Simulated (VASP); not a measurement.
Input of a VASP 6.6.1 run:

Contents of INCAR:

```
SYSTEM = DyTe
ALGO = Normal ; EDIFF = 1E-6
ENCUT = 520 ; GGA = PS
ISIF = 2 ; ISMEAR = 0
ISPIN = 2 ; LASPH = .True.
LCHARG = .False. ; LDAU = .True.
LDAUJ = 0 0 ; LDAUL = 3 -1
LDAUPRINT = 1 ; LDAUTYPE = 2
LDAUU = 8 0 ; LMAXMIX = 6
LORBIT = 11 ; LREAL = .False.
LWAVE = .False. ; MAGMOM = 0 0
NBANDS = 24 ; NELM = 100
PREC = Accurate ; SIGMA = 0.05
```

File KPOINTS:

```
k-points
0
Gamma
  5 5 5
  0 0 0
```

POSCAR

```
DyTe
1.0
    3.6934089000      0.0000000000      0.0000000000
    0.0000000000      3.6934089000      0.0000000000
    0.0000000000      0.0000000000      3.6934089000
Dy Te
1 1
Direct
    0.0000000000      0.0000000000      0.0000000000
    0.5000000000      0.5000000000      0.5000000000
```

Potentials or basis: VASP PAW PBE potentials, release 64 (Dy, Te).

Command:

```sh
$ cat potpaw_PBE.64/Dy/POTCAR potpaw_PBE.64/Te/POTCAR > POTCAR
$ mpirun -np 1 vasp_std > vasp.out
```

Predict the pressure.

6.7 GPa.

Predict the site moments.

Dy +0.18; Te -0.03 μB.

Predict the band gap on the k mesh.

none (metal or under the smearing width).

Eigenvalues of the final occupation matrices:
| site | spin | trace | eigenvalues |
| --- | --- | --- | --- |
| site 1 f | 1 | 4.86 | 0.01 0.63 0.63 0.63 0.99 0.99 0.99 |
| site 1 f | 2 | 4.76 | 0.01 0.60 0.60 0.60 0.99 0.99 0.99 |

Caveat: the magnetic or orbital state may not be the lowest; the PAW data sets were made with another functional, which shifts forces and pressure a little; spin-orbit coupling is left out, which moves the levels of the heavy elements.

Timing: the PBEsol+U single point behind this (2 atoms in its input) took 95 s of wall time on one MPI rank of Intel Xeon Platinum 8259CL (Skylake/Cascade Lake). The host was shared with other jobs, which can slow a run.
